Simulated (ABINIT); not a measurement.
# BAs (Pm-3m) in ABINIT: convergence with k mesh

Aim: find how far k mesh must go before the results for BAs settle, at PBE. This setting moves, with any that are tied to it; all else stays.

Program: ABINIT 10.8.3 (patched build). These are calculated values, not measurements. Logs are shortened: lines on timing, memory, paths and dates and some standing lists are left out, and cuts for length are marked. The log counts tension as positive stress, the text compression.

## (1) The crystal as given

The structure is cubic, space group Pm-3m (No. 221). The conventional cell has a = 2.934 Å, b = 2.934 Å, c = 2.934 Å, α = 90.00°, β = 90.00°, γ = 90.00°. Around B (site symmetry m-3m) lie 8 As at 2.54 Å. As (site symmetry m-3m) is surrounded by 8 B at 2.54 Å.

The cell was built by a generator and needn't be a form met in nature.

## (2) With k mesh 2 × 2 × 2

File run.abi:

```
# Pseudopotentials
pp_dirpath "./"
pseudos "B.LDA_PW-JTH.xml, As.LDA_PW-JTH.xml"

# Structure
acell 2.93437 2.93437 2.93437 Angstrom
rprim
     1.0000000000     0.0000000000     0.0000000000
     0.0000000000     1.0000000000     0.0000000000
     0.0000000000     0.0000000000     1.0000000000
ntypat 2
znucl 5 33
natom 2
typat 1 2
xcart
     1.4671850000     1.4671850000     1.4671850000
     0.0000000000     0.0000000000     0.0000000000 Angstrom

# Plane-wave basis
ecut 15.0
pawecutdg 30.0
pawxcdev 0

# k points
kptopt 1
ngkpt 2 2 2
nshiftk 1
shiftk 0.0 0.0 0.0

# Exchange and correlation
ixc 11

# Bands and occupations
nband 13
occopt 7
tsmear 0.1 eV

# SCF cycle
nstep 100
tolvrs 1.0e-9

# Output
iomode 3
prtwf 0
prtden 0
prteig 0
prtebands 0
prtvol 2
```

Potentials or basis: JTH PAW LDA v2.0.

Launch:

```sh
$ abinit run.abi > log 2>&1
```

run.abo:

```text
.Version 10.8.3 of ABINIT
 Symmetries : space group Pm -3 m (#221); Bravais cP (primitive cubic)
================================================================================
 Values of the parameters that define the memory need of the present run
     intxc =       0    ionmov =       0      iscf =      17    lmnmax =      18
     lnmax =       6     mgfft =      20  mpssoang =       3    mqgrid =    3001
     natom =       2  nloc_mem =       2    nspden =       1   nspinor =       1
    nsppol =       1      nsym =      48    n1xccc =       1    ntypat =       2
    occopt =       7   xclevel =       2
       mpw =         241          nfft =        8000          nkpt =           4
 PAW method is used; the additional fine FFT grid is defined by:
   mgfftf=        30    nfftf =     27000
================================================================================
================================================================================

--------------------------------------------------------------------------------
------------- Echo of variables that govern the present computation ------------
--------------------------------------------------------------------------------
 -outvars: echo values of preprocessed input variables --------
            acell      5.5451556521E+00  5.5451556521E+00  5.5451556521E+00 Bohr
              amu      1.08110000E+01  7.49215900E+01
             ecut      1.50000000E+01 Hartree
              ixc          11
         kptrlatt        2    0    0      0    2    0      0    0    2
          kptrlen      1.10903113E+01
            natom           2
            nband          13
            ngfft          20      20      20
          ngfftdg          30      30      30
             nkpt           4
            nstep         100
             nsym          48
           ntypat           2
           occopt           7
        pawecutdg      3.00000000E+01 Hartree
         pawxcdev           0
           prtden           0
        prtebands           0
           prteig           0
           prtvol           2
            prtwf           0
          spgroup         221
           tolvrs      1.00000000E-09
           tsmear      3.67493222E-03 Hartree
            typat      1  2
           useylm           1
           xangst      1.4671850000E+00  1.4671850000E+00  1.4671850000E+00
                       0.0000000000E+00  0.0000000000E+00  0.0000000000E+00
            xcart      2.7725778260E+00  2.7725778260E+00  2.7725778260E+00
                       0.0000000000E+00  0.0000000000E+00  0.0000000000E+00
             xred      5.0000000000E-01  5.0000000000E-01  5.0000000000E-01
                       0.0000000000E+00  0.0000000000E+00  0.0000000000E+00
            znucl        5.00000   33.00000

================================================================================

 chkinp: Checking input parameters for consistency.

================================================================================
[... 155 lines left out ...]
 kpt#   1, nband= 13, wtk=  0.12500, kpt=  0.0000  0.0000  0.0000 (reduced coord)
  -1.04161   -1.04161   -1.03972   -1.03972   -1.03972   -0.27129    0.27955    0.27955
   0.27955    0.30323    0.51771    0.51771    0.65466
      occupation numbers for kpt#   1
   2.00000    2.00000    2.00000    2.00000    2.00000    2.00000    2.00000    2.00000
   2.00000    2.00000    0.00000    0.00000    0.00000
 kpt#   2, nband= 13, wtk=  0.37500, kpt=  0.5000  0.0000  0.0000 (reduced coord)
  -1.04155   -1.04016   -1.04016   -1.04012   -1.03968   -0.16540   -0.05642    0.42228
   0.42228    0.42300    0.42300    0.43873    0.47809
      occupation numbers for kpt#   2
   2.00000    2.00000    2.00000    2.00000    2.00000    2.00000    2.00000    0.20824
   0.20824    0.12509    0.12509    0.00000    0.00000
 kpt#   3, nband= 13, wtk=  0.37500, kpt=  0.5000  0.5000  0.0000 (reduced coord)
  -1.04081   -1.04071   -1.04010   -1.04010   -1.03929   -0.05935    0.06009    0.06009
   0.11639    0.47096    0.49040    0.57591    0.57591
      occupation numbers for kpt#   3
   2.00000    2.00000    2.00000    2.00000    2.00000    2.00000    2.00000    2.00000
   2.00000    0.00000    0.00000    0.00000    0.00000
 kpt#   4, nband= 13, wtk=  0.12500, kpt=  0.5000  0.5000  0.5000 (reduced coord)
  -1.04064   -1.04064   -1.04064   -1.03927   -1.03927    0.03193    0.19261    0.19261
   0.19261    0.22451    0.24363    0.24363    0.24363
      occupation numbers for kpt#   4
   2.00000    2.00000    2.00000    2.00000    2.00000    2.00000    2.00000    2.00000
   2.00000    2.00000    2.00000    2.00000    2.00000
 Total charge density [el/Bohr^3]
)     Maximum=    3.8941E+00  at reduced coord.    0.0000    0.0000    0.0000
)Next maximum=    3.7153E+00  at reduced coord.    0.0000    0.0000    0.9667
)     Minimum=    2.2292E-02  at reduced coord.    0.5000    0.5000    0.0000
)Next minimum=    2.2292E-02  at reduced coord.    0.5000    0.0000    0.5000
   Integrated=    1.8000E+01

--- !EnergyTerms
iteration_state     : {dtset: 1, }
comment             : Components of total free energy in Hartree
kinetic             :  5.35729366262050E+00
hartree             :  3.10710085230855E+01
xc                  : -3.23339359963151E+00
Ewald energy        : -6.63734161569361E+01
psp_core            :  2.76159147645678E+00
local_psp           : -8.57759270867732E+01
PAW spherical_terms : -5.43559599802397E-01
internal            : -1.16736402780980E+02
'-kT*entropy'       : -1.18411310988178E-03
total_energy        : -1.16737586894090E+02
total_energy_eV     : -3.17659156639886E+03
...

--- !EnergyTermsDC
iteration_state     : {dtset: 1, }
comment             : '"Double-counting" decomposition of free energy'
band_energy         : -9.72159420864283E+00
Ewald energy        : -6.63734161569361E+01
psp_core            :  2.76159147645678E+00
xc_dc               : -3.01736831163788E+01
PAW spherical_terms : -1.32293029453316E+01
internal            : -1.16736404950833E+02
'-kT*entropy'       : -1.18411310988178E-03
total_energy_dc     : -1.16737589063943E+02
total_energy_dc_eV  : -3.17659162544355E+03
...

--- !EnergyTermsWithPAWCore
iteration_state     : {dtset: 1, }
comment             : 'Components of total free energy, including PAW core contributions'
Total energy        : -2.28572632336596E+03
Total energy DC     : -2.28572632553582E+03
Total energy (eV)   : -6.21977818377173E+04
Total energy DC (eV): -6.21977818967620E+04
...

 Cartesian components of stress tensor (hartree/bohr^3)
  sigma(1 1)=  2.03071677E-04  sigma(3 2)=  0.00000000E+00
  sigma(2 2)=  2.03071677E-04  sigma(3 1)=  0.00000000E+00
  sigma(3 3)=  2.03071677E-04  sigma(2 1)=  0.00000000E+00

-Cartesian components of stress tensor (GPa)         [Pressure= -5.9746E+00 GPa]
- sigma(1 1)=  5.97457501E+00  sigma(3 2)=  0.00000000E+00
- sigma(2 2)=  5.97457501E+00  sigma(3 1)=  0.00000000E+00
- sigma(3 3)=  5.97457501E+00  sigma(2 1)=  0.00000000E+00

== END DATASET(S) ==============================================================
================================================================================

 -outvars: echo values of variables after computation  --------
            acell      5.5451556521E+00  5.5451556521E+00  5.5451556521E+00 Bohr
           etotal     -1.1673758906E+02
            fcart     -0.0000000000E+00 -0.0000000000E+00 -0.0000000000E+00
                      -0.0000000000E+00 -0.0000000000E+00 -0.0000000000E+00
           strten      2.0307167705E-04  2.0307167705E-04  2.0307167705E-04
                       0.0000000000E+00  0.0000000000E+00  0.0000000000E+00
           xangst      1.4671850000E+00  1.4671850000E+00  1.4671850000E+00
                       0.0000000000E+00  0.0000000000E+00  0.0000000000E+00
             xred      5.0000000000E-01  5.0000000000E-01  5.0000000000E-01
                       0.0000000000E+00  0.0000000000E+00  0.0000000000E+00
 Calculation completed.
```

Wall time 3.3 s (1 thread of Arm Neoverse V2, shared host); peak memory 0.07 GiB.

Results:

- Free energy: -3176.5916 eV
- Pressure: -6.0 GPa
- Band gap on the k mesh: none (metal or under the smearing width)
- Valence electrons inside the program's atomic spheres: B 1.49; As 12.50

## (3) With k mesh 3 × 3 × 3

Changes to run.abi since step 2:

```diff
@@ -25,3 +25,3 @@
 kptopt 1
-ngkpt 2 2 2
+ngkpt 3 3 3
 nshiftk 1
```

Potentials or basis: JTH PAW LDA v2.0.

Launch:

```sh
$ abinit run.abi > log 2>&1
```

Wall time 3.2 s (1 thread of Arm Neoverse V2, shared host); peak memory 0.08 GiB.

It converged, with:

| Quantity | Value |
| --- | --- |
| Free energy | -3175.8094 eV |
| Pressure | 9.1 GPa |
| Band gap on the k mesh | none (metal or under the smearing width) |
| Valence electrons inside the program's atomic spheres | B 1.49; As 12.55 |

## (4) With k mesh 4 × 4 × 4

Changes to run.abi since step 3:

```diff
@@ -25,3 +25,3 @@
 kptopt 1
-ngkpt 3 3 3
+ngkpt 4 4 4
 nshiftk 1
```

Launch:

```sh
$ abinit run.abi > log 2>&1
```

Wall time 3.9 s (1 thread of Arm Neoverse V2, shared host); peak memory 0.08 GiB.

Results (log left out):

```
Free energy                                           : -3176.1427 eV
Pressure                                              : -3.5 GPa
Band gap on the k mesh                                : none (metal or under the smearing width)
Valence electrons inside the program's atomic spheres : B 1.45; As 12.52
```

## (5) With k mesh 5 × 5 × 5

Changes to run.abi since step 4:

```diff
@@ -25,3 +25,3 @@
 kptopt 1
-ngkpt 4 4 4
+ngkpt 5 5 5
 nshiftk 1
```

Launch:

```sh
$ abinit run.abi > log 2>&1
```

It took 4 s on 1 thread of Arm Neoverse V2, shared host; peak memory 0.08 GiB.

Results (log left out):

```
Free energy                                           : -3175.9687 eV
Pressure                                              : -3.3 GPa
Band gap on the k mesh                                : none (metal or under the smearing width)
Valence electrons inside the program's atomic spheres : B 1.43; As 12.55
```

## (6) With k mesh 7 × 7 × 7

Changes to run.abi since step 5:

```diff
@@ -25,3 +25,3 @@
 kptopt 1
-ngkpt 5 5 5
+ngkpt 7 7 7
 nshiftk 1
@@ -47,2 +47 @@
 prtebands 0
-prtvol 2
```

Potentials or basis: JTH PAW LDA v2.0.

Launch:

```sh
$ abinit run.abi > log 2>&1
```

Wall time 4.9 s (1 thread of Arm Neoverse V2, shared host); peak memory 0.08 GiB.

Results (log left out):

* Free energy: -3176.0498 eV
* Pressure: -1.0 GPa
* Band gap on the k mesh: none (metal or under the smearing width)
* Valence electrons inside the program's atomic spheres: B 1.44; As 12.54

## (7) With k mesh 8 × 8 × 8

Changes to run.abi since step 6:

```diff
@@ -25,3 +25,3 @@
 kptopt 1
-ngkpt 7 7 7
+ngkpt 8 8 8
 nshiftk 1
```

Launch:

```sh
$ abinit run.abi > log 2>&1
```

Run time: 6.4 s. Hardware: 1 thread of Arm Neoverse V2, shared host; peak memory 0.08 GiB.

It converged, with:

```yaml
Free_energy: -3175.9495 eV
Pressure: -0.5 GPa
Band_gap_on_the_k_mesh: none (metal or under the smearing width)
Valence_electrons_inside_the_program's_atomic_spheres: B 1.44; As 12.54
```

## (8) With k mesh 9 × 9 × 9

Changes to run.abi since step 7:

```diff
@@ -25,3 +25,3 @@
 kptopt 1
-ngkpt 8 8 8
+ngkpt 9 9 9
 nshiftk 1
```

Launch:

```sh
$ abinit run.abi > log 2>&1
```

Wall time 7 s (1 thread of Arm Neoverse V2, shared host); peak memory 0.08 GiB.

The run converged. Its results:

| Property | Result |
| --- | --- |
| Free energy | -3176.0047 eV |
| Pressure | 0.2 GPa |
| Band gap on the k mesh | none (metal or under the smearing width) |
| Valence electrons inside the program's atomic spheres | B 1.45; As 12.54 |

## (9) With k mesh 11 × 11 × 11

Changes to run.abi since step 8:

```diff
@@ -25,3 +25,3 @@
 kptopt 1
-ngkpt 9 9 9
+ngkpt 11 11 11
 nshiftk 1
```

Potentials or basis: JTH PAW LDA v2.0.

Launch:

```sh
$ abinit run.abi > log 2>&1
```

Run time: 9 s. Hardware: 1 thread of Arm Neoverse V2, shared host; peak memory 0.09 GiB.

It converged, with:

```yaml
Free_energy: -3175.9871 eV
Pressure: 0.1 GPa
Band_gap_on_the_k_mesh: none (metal or under the smearing width)
Valence_electrons_inside_the_program's_atomic_spheres: B 1.45; As 12.55
```

## (10) With k mesh 14 × 14 × 14

Changes to run.abi since step 9:

```diff
@@ -25,3 +25,3 @@
 kptopt 1
-ngkpt 11 11 11
+ngkpt 14 14 14
 nshiftk 1
```

Launch:

```sh
$ abinit run.abi > log 2>&1
```

It took 17 s on 1 thread of Arm Neoverse V2, shared host; peak memory 0.1 GiB.

Results (log left out):

```yaml
Free_energy: -3176.0070 eV
Pressure: 0.4 GPa
Band_gap_on_the_k_mesh: none (metal or under the smearing width)
Valence_electrons_inside_the_program's_atomic_spheres: B 1.45; As 12.55
```

## (11) The series at a glance

| k mesh | energy less the tightest run, at zero smearing (meV/atom) | pressure (GPa) | SCF cycles | CPU time (s) | peak memory (GiB) |
| --- | --- | --- | --- | --- | --- |
| 2 × 2 × 2 | -285.44 | -5.97 | 12 | 3.2 | 0.07 |
| 3 × 3 × 3 | 102.63 | 9.09 | 11 | 3.2 | 0.08 |
| 4 × 4 × 4 | -68.01 | -3.49 | 11 | 3.8 | 0.08 |
| 5 × 5 × 5 | 18.58 | -3.26 | 11 | 4 | 0.08 |
| 7 × 7 × 7 | -21.09 | -0.97 | 10 | 4.8 | 0.08 |
| 8 × 8 × 8 | 29.27 | -0.54 | 10 | 6.4 | 0.08 |
| 9 × 9 × 9 | 1.66 | 0.17 | 11 | 7 | 0.08 |
| 11 × 11 × 11 | 10.26 | 0.09 | 10 | 8.9 | 0.09 |
| 14 × 14 × 14 | 0.00 | 0.44 | 11 | 17 | 0.1 |

Not settled before the last step: the energy (to 1 meV/atom), the pressure (to 0.1 GPa). Meshes of other sizes hit other points, so gaps and Fermi surfaces needn't settle smoothly. The tightest run that finished is the yardstick and may itself not be fully converged.

Caveats: the PAW data sets were made with another functional, which shifts forces and pressure a little.
